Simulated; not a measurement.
Input and steps of a relaxation of cell and atoms on SnSeS placed in the structure of CaClF (space group No. 129) (a PAW code, PBEsol). The starting cell was estimated from covalent radii.

```yaml
crystal:
  lattice:
    - [4.45289917, 0.0, 0.0]
    - [0.0, 4.45289917, 0.0]
    - [0.0, 0.0, 7.86012222]
  atoms:
    - { symbol: Sn, position: [0.0, 0.5, 0.80483219] }
    - { symbol: Sn, position: [0.5, 0.0, 0.19516781] }
    - { symbol: Se, position: [0.5, 0.0, 0.64509582] }
    - { symbol: Se, position: [0.0, 0.5, 0.35490418] }
    - { symbol: S, position: [0.5, 0.5, 0.0] }
    - { symbol: S, position: [0.0, 0.0, 0.0] }
kpoints:
  mp_grid: { grid: [6, 6, 4] }
hamiltonian:
  xc: pbesol
scf:
  occupations: { method: fermi_dirac, width: 0.03 }
relax:
  f_tol: 0.01
  cell: {}
  max_steps: 120
```

The trajectory has 14 recorded frames, each with fractional positions and then forces in eV/Å along x, y and z. The last, and any step after a large change of cell, is solved on a basis re-selected at its cell; pressure is positive in compression.

Step 1: energy 0.0 meV/atom from step 1, largest force component 0.460 eV/Å, pressure -5.20 GPa; a = 4.453 Å, b = 4.453 Å, c = 7.860 Å, α = 90.00°, β = 90.00°, γ = 90.00°
```
Sn 0.0000 0.5000 0.8048     0.000   0.000  -0.460
Sn 0.5000 0.0000 0.1952     0.000   0.000   0.460
Se 0.5000 0.0000 0.6451     0.000   0.000   0.254
Se 0.0000 0.5000 0.3549     0.000   0.000  -0.254
S  0.5000 0.5000 0.0000     0.000   0.000   0.000
S  0.0000 0.0000 0.0000     0.000   0.000   0.000
```

Step 2: energy -100.2 meV/atom from step 1, largest force component 0.729 eV/Å, pressure -3.23 GPa; a = 4.354 Å, b = 4.354 Å, c = 7.475 Å, α = 90.00°, β = 90.00°, γ = 90.00°
```
Sn 0.0000 0.5000 0.7910     0.000   0.000  -0.729
Sn 0.5000 0.0000 0.2090     0.000   0.000   0.729
Se 0.5000 0.0000 0.6472     0.000   0.000   0.040
Se 0.0000 0.5000 0.3528     0.000   0.000  -0.040
S  0.5000 0.5000 0.0000     0.000   0.000   0.000
S  0.0000 0.0000 0.0000     0.000   0.000   0.000
```

Step 3: energy -183.9 meV/atom from step 1, largest force component 0.633 eV/Å, pressure -1.63 GPa; a = 4.334 Å, b = 4.334 Å, c = 7.091 Å, α = 90.00°, β = 90.00°, γ = 90.00°
```
Sn 0.0000 0.5000 0.7755     0.000   0.000  -0.633
Sn 0.5000 0.0000 0.2245     0.000   0.000   0.633
Se 0.5000 0.0000 0.6454     0.000   0.000  -0.274
Se 0.0000 0.5000 0.3546     0.000   0.000   0.274
S  0.5000 0.5000 0.0000     0.000   0.000   0.000
S  0.0000 0.0000 0.0000     0.000   0.000   0.000
```

Step 4: energy -245.7 meV/atom from step 1, largest force component 0.266 eV/Å, pressure +0.89 GPa; a = 4.358 Å, b = 4.358 Å, c = 6.708 Å, α = 90.00°, β = 90.00°, γ = 90.00°
```
Sn 0.0000 0.5000 0.7622     0.000   0.000   0.266
Sn 0.5000 0.0000 0.2378     0.000   0.000  -0.266
Se 0.5000 0.0000 0.6374     0.000   0.000  -0.097
Se 0.0000 0.5000 0.3626     0.000   0.000   0.097
S  0.5000 0.5000 0.0000     0.000   0.000   0.000
S  0.0000 0.0000 0.0000     0.000   0.000   0.000
```

Problem. How does the relaxation go on, and where does it end?

Solution.
Step 5: energy -269.2 meV/atom from step 1, largest force component 1.747 eV/Å, pressure +3.47 GPa; a = 4.455 Å, b = 4.455 Å, c = 6.325 Å, α = 90.00°, β = 90.00°, γ = 90.00°
```
Sn 0.0000 0.5000 0.7580     0.000   0.000   1.747
Sn 0.5000 0.0000 0.2420     0.000   0.000  -1.747
Se 0.5000 0.0000 0.6348     0.000   0.000   0.667
Se 0.0000 0.5000 0.3652     0.000   0.000  -0.667
S  0.5000 0.5000 0.0000     0.000   0.000   0.000
S  0.0000 0.0000 0.0000     0.000   0.000   0.000
```

Step 6: energy -312.7 meV/atom from step 1, largest force component 1.196 eV/Å, pressure +1.89 GPa; a = 4.601 Å, b = 4.601 Å, c = 6.077 Å, α = 90.00°, β = 90.00°, γ = 90.00°
```
Sn 0.0000 0.5000 0.7668     0.000   0.000   1.196
Sn 0.5000 0.0000 0.2332     0.000   0.000  -1.196
Se 0.5000 0.0000 0.6437     0.000   0.000   0.147
Se 0.0000 0.5000 0.3563     0.000   0.000  -0.147
S  0.5000 0.5000 0.0000     0.000   0.000   0.000
S  0.0000 0.0000 0.0000     0.000   0.000   0.000
```

Step 7: energy -334.9 meV/atom from step 1, largest force component 0.380 eV/Å, pressure -0.28 GPa; a = 4.650 Å, b = 4.650 Å, c = 6.130 Å, α = 90.00°, β = 90.00°, γ = 90.00°
```
Sn 0.0000 0.5000 0.7801     0.000   0.000   0.227
Sn 0.5000 0.0000 0.2199     0.000   0.000  -0.227
Se 0.5000 0.0000 0.6410     0.000   0.000  -0.380
Se 0.0000 0.5000 0.3590     0.000   0.000   0.380
S  0.5000 0.5000 0.0000     0.000   0.000   0.000
S  0.0000 0.0000 0.0000     0.000   0.000   0.000
```

Step 8: energy -345.7 meV/atom from step 1, largest force component 0.131 eV/Å, pressure +1.16 GPa; a = 4.674 Å, b = 4.674 Å, c = 6.028 Å, α = 90.00°, β = 90.00°, γ = 90.00°
```
Sn 0.0000 0.5000 0.7921     0.000   0.000  -0.018
Sn 0.5000 0.0000 0.2079     0.000   0.000   0.018
Se 0.5000 0.0000 0.6297     0.000   0.000  -0.131
Se 0.0000 0.5000 0.3703     0.000   0.000   0.131
S  0.5000 0.5000 0.0000     0.000   0.000   0.000
S  0.0000 0.0000 0.0000     0.000   0.000   0.000
```

Step 9: energy -350.3 meV/atom from step 1, largest force component 0.079 eV/Å, pressure +0.64 GPa; a = 4.742 Å, b = 4.742 Å, c = 5.969 Å, α = 90.00°, β = 90.00°, γ = 90.00°
```
Sn 0.0000 0.5000 0.7987     0.000   0.000   0.079
Sn 0.5000 0.0000 0.2013     0.000   0.000  -0.079
Se 0.5000 0.0000 0.6237     0.000   0.000   0.004
Se 0.0000 0.5000 0.3763     0.000   0.000  -0.004
S  0.5000 0.5000 0.0000     0.000   0.000   0.000
S  0.0000 0.0000 0.0000     0.000   0.000   0.000
```

Step 10: energy -351.9 meV/atom from step 1, largest force component 0.038 eV/Å, pressure -0.24 GPa; a = 4.796 Å, b = 4.796 Å, c = 5.972 Å, α = 90.00°, β = 90.00°, γ = 90.00°
```
Sn 0.0000 0.5000 0.8058     0.000   0.000   0.009
Sn 0.5000 0.0000 0.1942     0.000   0.000  -0.009
Se 0.5000 0.0000 0.6177     0.000   0.000  -0.038
Se 0.0000 0.5000 0.3823     0.000   0.000   0.038
S  0.5000 0.5000 0.0000     0.000   0.000   0.000
S  0.0000 0.0000 0.0000     0.000   0.000   0.000
```

Step 11: energy -351.9 meV/atom from step 1, largest force component 0.014 eV/Å, pressure +0.10 GPa; a = 4.813 Å, b = 4.813 Å, c = 5.926 Å, α = 90.00°, β = 90.00°, γ = 90.00°
```
Sn 0.0000 0.5000 0.8095     0.000   0.000  -0.014
Sn 0.5000 0.0000 0.1905     0.000   0.000   0.014
Se 0.5000 0.0000 0.6158     0.000   0.000   0.010
Se 0.0000 0.5000 0.3842     0.000   0.000  -0.010
S  0.5000 0.5000 0.0000     0.000   0.000   0.000
S  0.0000 0.0000 0.0000     0.000   0.000   0.000
```

Step 12: energy -352.0 meV/atom from step 1, largest force component 0.008 eV/Å, pressure -0.06 GPa; a = 4.800 Å, b = 4.800 Å, c = 5.957 Å, α = 90.00°, β = 90.00°, γ = 90.00°
```
Sn 0.0000 0.5000 0.8072     0.000   0.000   0.002
Sn 0.5000 0.0000 0.1928     0.000   0.000  -0.002
Se 0.5000 0.0000 0.6166     0.000   0.000  -0.008
Se 0.0000 0.5000 0.3834     0.000   0.000   0.008
S  0.5000 0.5000 0.0000     0.000   0.000   0.000
S  0.0000 0.0000 0.0000     0.000   0.000   0.000
```

Step 13: energy -352.0 meV/atom from step 1, largest force component 0.001 eV/Å, pressure 0.00 GPa; a = 4.802 Å, b = 4.802 Å, c = 5.951 Å, α = 90.00°, β = 90.00°, γ = 90.00°
```
Sn 0.0000 0.5000 0.8077     0.000   0.000   0.001
Sn 0.5000 0.0000 0.1923     0.000   0.000  -0.001
Se 0.5000 0.0000 0.6163     0.000   0.000   0.001
Se 0.0000 0.5000 0.3837     0.000   0.000  -0.001
S  0.5000 0.5000 0.0000     0.000   0.000   0.000
S  0.0000 0.0000 0.0000     0.000   0.000   0.000
```

Step 14: energy -352.3 meV/atom from step 1, largest force component 0.002 eV/Å, pressure +0.01 GPa; a = 4.802 Å, b = 4.802 Å, c = 5.951 Å, α = 90.00°, β = 90.00°, γ = 90.00°
```
Sn 0.0000 0.5000 0.8077     0.000   0.000   0.002
Sn 0.5000 0.0000 0.1923     0.000   0.000  -0.002
Se 0.5000 0.0000 0.6163     0.000   0.000   0.001
Se 0.0000 0.5000 0.3837     0.000   0.000  -0.001
S  0.5000 0.5000 0.0000     0.000   0.000   0.000
S  0.0000 0.0000 0.0000     0.000   0.000   0.000
```

The walk took 13 steps and changed the volume by -12.0 %. The last SCF, on a fresh basis, lies 352 meV an atom below the first. At the end: it is tetragonal, P4/nmm (No. 129); a = 4.802 Å, c = 5.951 Å in the conventional setting, 22.87 Å³ an atom. Sn has 1 Se at 2.52 Å and 4 S at 2.66 Å; Se has 1 Sn at 2.52 Å; S has 4 Sn at 2.66 Å.

Run as `dft run input.yaml --threads 2 --pin off --max-ram 2211MiB --backend cpu --events-out ev --progress --plain --runs-dir out`. It took 88 s on 2 threads of Arm Neoverse V1, on a shared host, load about 0.7 per core; peak host memory 0.52 GiB.

The calculation is spin-unpolarised, and the structure need not be a phase that has been made.

Overlapping bands make a metal at that level, for which these meshes are coarse; small forces, stresses and energy differences are uncertain. A small overlap in a semilocal functional can be an artefact that a hybrid or GW lifts.
